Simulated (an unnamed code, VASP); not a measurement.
**One calculation of BP, two programs**

The input INCAR:

```
ALGO = Normal ; EDIFF = 1E-6
EDIFFG = -0.04 ; ENCUT = 600
GGA = PE ; IBRION = 2
ISIF = 3 ; ISMEAR = 0
LASPH = True ; LCHARG = False
LREAL = False ; LWAVE = False
NELM = 100 ; NSW = 90
PREC = Accurate ; SIGMA = 0.1
```

The input KPOINTS:

```
k-points
0
Gamma
  4 4 4
```

File POSCAR:

```
BP
1.0
    0.0000000000      5.3171006700      2.7073904400
    3.5682620200      0.0000000000      2.7073904400
    3.5682620200      5.3171006700      0.0000000000
B P
4 4
Direct
    0.9483071400      0.4371224200      0.9588506300
    0.4371224200      0.9483071400      0.6557198100
    0.2911493700      0.5942801900      0.3016928600
    0.5942801900      0.2911493700      0.8128775800
    0.8696188100      0.5648152200      0.7063989800
    0.5648152200      0.8696188100      0.8591669900
    0.5436010200      0.3908330100      0.3803811900
    0.3908330100      0.5436010200      0.6851847800
```

Input for the unnamed code:

```yaml
crystal:
  lattice:
    - [0.0, 5.31710067, 2.70739044]
    - [3.56826202, 0.0, 2.70739044]
    - [3.56826202, 5.31710067, 0.0]
  atoms:
    - { symbol: B, position: [0.94830714, 0.43712242, 0.95885063] }
    - { symbol: B, position: [0.43712242, 0.94830714, 0.65571981] }
    - { symbol: B, position: [0.29114937, 0.59428019, 0.30169286] }
    - { symbol: B, position: [0.59428019, 0.29114937, 0.81287758] }
    - { symbol: P, position: [0.86961881, 0.56481522, 0.70639898] }
    - { symbol: P, position: [0.56481522, 0.86961881, 0.85916699] }
    - { symbol: P, position: [0.54360102, 0.39083301, 0.38038119] }
    - { symbol: P, position: [0.39083301, 0.54360102, 0.68518478] }
basis:
  ecutwfc: 420
kpoints:
  mp_grid: { grid: [4, 4, 4] }
hamiltonian:
  xc: pbe
scf:
  occupations: { method: gaussian, width: 0.1 }
  lower_state_search: "off"
output:
  forces: true
  stress: true
  eigenvalues: true
relax:
  adjacent_minimum: "off"
  f_tol: 0.04
  max_steps: 70
  cell: { stress_tol: 0.4 }
```

Alike in both runs: task relaxation of cell and atoms; functional PBE; k mesh 4 × 4 × 4; occupations gaussian, width 0.1 eV; no spin polarisation.

|  | VASP | unnamed code |
| --- | --- | --- |
| version | VASP 6.6.1 | unnamed code |
| potentials or method | VASP PAW PBE potentials, release 64 (B, P) | scalar-relativistic, plane waves, PAW |
| plane-wave cutoff (eV) | 600 | 420 |
| valence electrons in the cell | 32 | 32 |

```csv
,VASP,unnamed code,unnamed code less VASP
"gap on the k mesh at the Fermi level, each at its own relaxed structure (eV)",1.18,1.17,-0.007
relaxed volume (Å³/atom),13.98,13.99,+0.007
relaxed cell length with the largest relative difference (Å),4.538,4.540,+0.0018
energy change over the relaxation (meV/atom),-932,-945,-12.5
```

A k mesh can miss the band edges.

Run times:

|  | unnamed code | VASP |
| --- | --- | --- |
| wall time | 131 s | not given |
| run on | 1 thread | 1 core |
| processor | Arm Neoverse N1 | Intel Xeon 6975P-C (Granite Rapids) |
| launch command | `dft run input.yaml --threads 1 --pin off --max-ram 2560MiB --backend cpu --events-out ev --progress --plain --runs-dir out` | `mpirun -np 1 vasp_std > vasp.out` |

Each run was timed once on a host shared with other jobs, which can slow it. The unnamed code's time covers its whole relaxation, of 14 steps. The unnamed code was a development build.
